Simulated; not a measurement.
Level of theory: DFT PBE, scalar-relativistic, plane waves, PAW. The screen uses 420 eV, coarse Γ-centred meshes (up to 0.6 Å⁻¹ on the start cell), Gaussian smearing of 0.2 eV, tolerances of 0.08 eV/Å and 0.8 GPa and 16 steps at most, with the symmetry of each start kept. No spin polarisation. Energies are free energies per atom, good to about 0.1 eV/atom between metallic cells, end volumes are rough, and groups of ends are read at 0.1 Å.

Two unrelaxed guesses for Sn6Ge:

A.

```
CELL_PARAMETERS angstrom
6.00000 3.46410 3.71667
-6.00000 3.46410 3.71667
0.00000 -6.92820 3.71667
ATOMIC_POSITIONS crystal
Sn 0.83929 0.98214 0.55357
Sn 0.16071 0.01786 0.44643
Sn 0.73214 0.30357 0.58929
Sn 0.26786 0.69643 0.41071
Sn 0.44643 0.16071 0.01786
Sn 0.55357 0.83929 0.98214
Sn 0.41071 0.26786 0.69643
Sn 0.58929 0.73214 0.30357
Sn 0.98214 0.55357 0.83929
Sn 0.01786 0.44643 0.16071
Sn 0.30357 0.58929 0.73214
Sn 0.69643 0.41071 0.26786
Ge 0.87500 0.87500 0.87500
Ge 0.12500 0.12500 0.12500
```

B.

```
CELL_PARAMETERS angstrom
4.95415 0.00000 0.00000
-2.47707 4.29042 0.00000
0.00000 0.00000 8.97338
ATOMIC_POSITIONS crystal
Sn 0.33333 0.66667 0.50000
Sn 0.66667 0.33333 0.50000
Sn 0.33333 0.66667 0.76481
Sn 0.33333 0.66667 0.23519
Sn 0.66667 0.33333 0.23519
Sn 0.66667 0.33333 0.76481
Ge 0.00000 0.00000 0.50000
```

Problem. Compare their energies before and after the relaxation.

Solution. As given, A is lower by 1.16 eV/atom. Relaxed, A is lower by 0.17 eV/atom, so the order holds. A goes from R-3 at 33.1 Å³/atom to R-3 at 35.3 Å³/atom and gains 0.05 eV/atom. B goes from P6/mmm at 27.2 Å³/atom to P6/mmm at 31.9 Å³/atom and gains 1.04 eV/atom. The closest pair in A goes from Sn–Ge and Sn–Sn at 2.78 Å to Ge–Ge at 2.57 Å. The closest pair in B goes from Sn–Sn at 2.38 Å to Sn–Ge and Sn–Sn at 3.03 Å. At the end: counting Sn atoms around Ge (those within 1.25 times the shortest such distance or 1.15 times the sum of covalent radii, 1.27 where that leaves under three), A has Ge 3 and B has Ge 6.

Run times: of two of the runs behind this (PBE cell relaxation; inputs of 7 to 14 atoms), the shorter needed 40 s of wall time and the longer 74 s, on one thread of Arm Neoverse V2. Launch command: `dft run input.yaml --threads 1 --pin off --max-ram 2560MiB --backend cpu --events-out ev --progress --plain --runs-dir out`. The hosts were shared with other jobs. The program was a development build.
